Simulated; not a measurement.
The calculation used an electronic-structure code, DFT PBE, scalar-relativistic, plane waves, PAW. Settings: cutoff 420 eV, Γ-centred meshes spaced at most about 0.3 Å⁻¹, and about 0.25 Å⁻¹ or finer for metals (2π included), Gaussian smearing. No spin polarisation.

All energies are static (0 K, no zero-point motion).

Two forms of Nb3WC4 were relaxed alike.

1.

```
CELL_PARAMETERS angstrom
3.15394 0.00000 0.00000
0.00000 3.15394 0.00000
0.00000 0.00000 8.89485
ATOMIC_POSITIONS crystal
Nb 0.00000 0.00000 0.50000
Nb 0.50000 0.50000 0.75126
Nb 0.50000 0.50000 0.24874
W 0.00000 0.00000 0.00000
C 0.00000 0.00000 0.75291
C 0.00000 0.00000 0.24710
C 0.50000 0.50000 0.50000
C 0.50000 0.50000 0.00000
```

2.

```
CELL_PARAMETERS angstrom
1.57607 0.90995 10.28077
-1.57607 0.90995 10.28077
0.00000 -1.81989 10.28077
ATOMIC_POSITIONS crystal
Nb 0.25078 0.25078 0.25078
Nb 0.74922 0.74922 0.74922
Nb 0.50000 0.50000 0.50000
W 0.00000 0.00000 0.00000
C 0.62694 0.62694 0.62694
C 0.87567 0.87567 0.87567
C 0.37306 0.37306 0.37306
C 0.12434 0.12434 0.12434
```

**Question.** Which placement of the atoms is lower in energy, and by how much?

**Answer.** Cell 2 is lower, by 11 meV/atom. The two share one framework of sites and differ in which element sits where. Cell 1 has Nb and W ordered on rock salt sites, space group P4/mmm (No. 123), 11.1 Å³/atom and no gap on its mesh; cell 2 has Nb and W ordered on rock salt sites, space group R-3m (No. 166), 11.1 Å³/atom and no gap. Counting C atoms around Nb and W (those within 1.25 times the shortest such distance or 1.15 times the sum of covalent radii, 1.27 where that leaves under three), cell 1 and cell 2 both have Nb 6, W 6. Both come from invented guesses. The lowest form computed isn't among them: it has space group P6_3/mmc (No. 194), 11.0 Å³/atom and lies 18 meV/atom below the best shown.

The k mesh leaves some 4 meV/atom of noise in the energy of each metallic cell. Spin–orbit coupling, which can matter for W, is left out. Cells relaxed within their symmetry can be saddle points.
